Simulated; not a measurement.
Computed with DFT PBE, scalar-relativistic, plane waves, PAW. All cells share a 420 eV cutoff and Γ-centred k meshes spaced about 0.3 Å⁻¹ or finer (0.25 for metals, 2π included). No spin polarisation.

Relaxed structures of Rb3Sr3Pb2, with energies over the first row. Coordination counts all near atoms (those within 1.25 times the shortest distance at each site; a plus sign parts nearer from farther groups; a slash parts the counts of unlike sites).

| # | form | sites | V (Å³/atom) | coordination | ΔE (meV/atom) |
| --- | --- | --- | --- | --- | --- |
| 1 | P-6m2 | Rb 3k; Sr 3j; Pb 1b, 1e | 45.7 | Rb 12, Sr 12, Pb 12 | 0 |
| 2 | P-62m | Rb 3g; Sr 3f; Pb 2c | 56.9 | Rb 14, Sr 2, Pb 3 | 25 |
| 3 | Pmmm | Rb 1b, 1g, 1e; Sr 2t, 1d; Pb 2q | 45.8 | Rb 12/4+8/8+4, Sr 12/8+4, Pb 12 | 26 |
| 4 | Pmmm | Rb 2t, 1g; Sr 1e, 1d, 1b; Pb 2q | 47.3 | Rb 12/4+8, Sr 4+8/8+4/12+2, Pb 13 | 29 |
| 5 | P-4m2 | Rb 1d, 1a, 1c; Sr 2g, 1b; Pb 2g | 46.5 | Rb 12, Sr 12, Pb 8+4 | 37 |

A further structure, relaxed alike:

```
Rb Sr Pb
1.0
     7.82229    0.00000    0.00000
    -3.91115    6.77430    0.00000
     0.00000    0.00000    7.99393
Rb Sr Pb
3 3 2
Direct
  0.44387 0.00000 0.50000
  0.00000 0.44387 0.50000
  0.55613 0.55613 0.50000
  0.68575 0.00000 0.00000
  0.00000 0.68575 0.00000
  0.31425 0.31425 0.00000
  0.00000 0.00000 0.69666
  0.00000 0.00000 0.30334
```

Q: Place it among the others.

A: It is the lowest, 14 meV/atom below row 1, with space group P-62m (No. 189) and 53.0 Å³/atom. Counting all near atoms, this cell has Rb 6+4, Sr 2+2, Pb 4+3 and row 1 has Rb 12, Sr 12, Pb 12. Around Rb lie 2 Pb at 3.81 Å, 4 Rb at 3.98 Å and 2 Sr at 4.42 Å; Sr is surrounded by 2 Pb at 3.45 Å, 2 Sr at 4.26 Å and 2 Rb at 4.42 Å; Pb has 1 Pb at 3.14 Å, 3 Sr at 3.45 Å and 3 Rb at 3.81 Å.

The k mesh leaves some 4 meV/atom of noise in the energy of each metallic cell. These runs have no spin–orbit coupling, which can matter for Pb. With atoms moved at random, the further cell came back, yet its phonons dip to 12i cm⁻¹, so its stability is open. With atoms moved at random, row 2 came back. Row 1, row 3, row 4 and row 5 had no clear such test and can be saddle points. Some candidate types were left out of the draw beforehand, so a known form may be missing.

Wall time of the runs, where recorded: PBE cell relaxation (6 runs, 8 atoms), 5.7 to 11 min each on one thread; PBE phonon run, 7.7 min on 3 threads. They ran on Arm Neoverse V2. Launch command of the longest: `dft run input.yaml --threads 1 --pin off --max-ram 2560MiB --backend cpu --events-out ev --progress --plain --runs-dir out`. This isn't a like-for-like benchmark. The hosts were shared, so the times are rough. The program was a development build.
